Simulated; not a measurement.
Computed with DFT PBE, scalar-relativistic, plane waves, PAW. Settings: cutoff 420 eV, Γ-centred meshes spaced at most about 0.3 Å⁻¹, and about 0.25 Å⁻¹ or finer for metals (2π included), Gaussian smearing. No spin polarisation.

Temperature and zero-point effects are left out.

Question: Order these relaxed structures of Be2Cd2S by energy, lowest first, with the energy over the lowest of them.
A.

Space group P4mm (No. 99). a = 3.379 Å, b = 3.379 Å, c = 7.819 Å, α = 90.00°, β = 90.00°, γ = 90.00°
| atom | site | symmetry | x | y | z |
| --- | --- | --- | --- | --- | --- |
| Be | 2c | 2mm. | 0.5000 | 0.0000 | 0.7452 |
| Cd | 1b | 4mm | 0.5000 | 0.5000 | 0.9918 |
| Cd | 1a | 4mm | 0.0000 | 0.0000 | 0.2151 |
| S | 1a | 4mm | 0.0000 | 0.0000 | 0.5834 |

B.

Space group P-6m2 (No. 187). a = 3.255 Å, b = 3.255 Å, c = 10.254 Å, α = 90.00°, β = 90.00°, γ = 120.00°
| atom | site | symmetry | x | y | z |
| --- | --- | --- | --- | --- | --- |
| Be | 2g | 3m. | 0.0000 | 0.0000 | 0.1843 |
| Cd | 2i | 3m. | 0.6667 | 0.3333 | 0.3594 |
| S | 1a | -6m2 | 0.0000 | 0.0000 | 0.0000 |

C.

Space group I4/mmm (No. 139). a = 5.674 Å, b = 5.674 Å, c = 5.893 Å, α = 90.00°, β = 90.00°, γ = 90.00°
| atom | site | symmetry | x | y | z |
| --- | --- | --- | --- | --- | --- |
| Be | 4e | 4mm | 0.0000 | 0.0000 | 0.6705 |
| Cd | 4c | mmm. | 0.0000 | 0.5000 | 0.0000 |
| S | 2a | 4/mmm | 0.0000 | 0.0000 | 0.0000 |

D.

Space group Pmmm (No. 47). a = 3.158 Å, b = 4.955 Å, c = 6.992 Å, α = 90.00°, β = 90.00°, γ = 90.00°
| atom | site | symmetry | x | y | z |
| --- | --- | --- | --- | --- | --- |
| Be | 2m | m2m | 0.0000 | 0.2108 | 0.0000 |
| Cd | 2s | mm2 | 0.5000 | 0.0000 | 0.3008 |
| S | 1f | mmm | 0.5000 | 0.5000 | 0.0000 |

Answer: A (0 meV/atom), D (175 meV/atom), C (315 meV/atom), B (433 meV/atom). Counting Be or Cd atoms around S (for each partner element, those within 1.25 times its shortest distance or 1.15 times the sum of covalent radii, where it is the nearest in units of that sum or under 1.3; a plus sign parts groups by distance over the sum of covalent radii): A has S 5; D has S 4; C has S 2+4; B has S 2. Origin: A, invented, then shaken at random and relaxed again; B, C and D, invented.

Cells relaxed within their symmetry can be saddle points. Some types were kept out of the candidates beforehand, so the set may lack a known form.
